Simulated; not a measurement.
Equation of state of antimony, A7 rhombohedral

Theory: DFT, PBE, plane waves (420 eV) with PAW, scalar-relativistic.

The cell is scaled uniformly from the relaxed one, with fractional coordinates and shape fixed. Energies are extrapolated to zero smearing, pressures are those at the given smearing. Because the bonds are stretched with the cell, B₀ of this curve lies above the true bulk modulus of such a structure. Magnetic state: spin not included.

```json
{"V (Å³/atom)": "28.041", "E − E₀ (meV/atom)": "90.9", "P (GPa)": "8.53"}
{"V (Å³/atom)": "29.315", "E − E₀ (meV/atom)": "37.3", "P (GPa)": "5.04"}
{"V (Å³/atom)": "30.590", "E − E₀ (meV/atom)": "8.7", "P (GPa)": "2.25"}
{"V (Å³/atom)": "31.864", "E − E₀ (meV/atom)": "0.0", "P (GPa)": "0.01"}
{"V (Å³/atom)": "33.139", "E − E₀ (meV/atom)": "7.3", "P (GPa)": "-1.78"}
{"V (Å³/atom)": "34.414", "E − E₀ (meV/atom)": "27.5", "P (GPa)": "-3.22"}
{"V (Å³/atom)": "35.688", "E − E₀ (meV/atom)": "57.9", "P (GPa)": "-4.37"}
```

Task: Fit a third-order Birch-Murnaghan equation.

Result: V₀ = 31.87 Å³/atom, B₀ = 50 GPa, B₀′ = 4.5.

Cost: 7 timed runs behind this (PBE equation of state; inputs of 2 atoms) took 17 to 30 s of wall time each (median 24 s), on one thread (processor not recorded). The program was a development build.
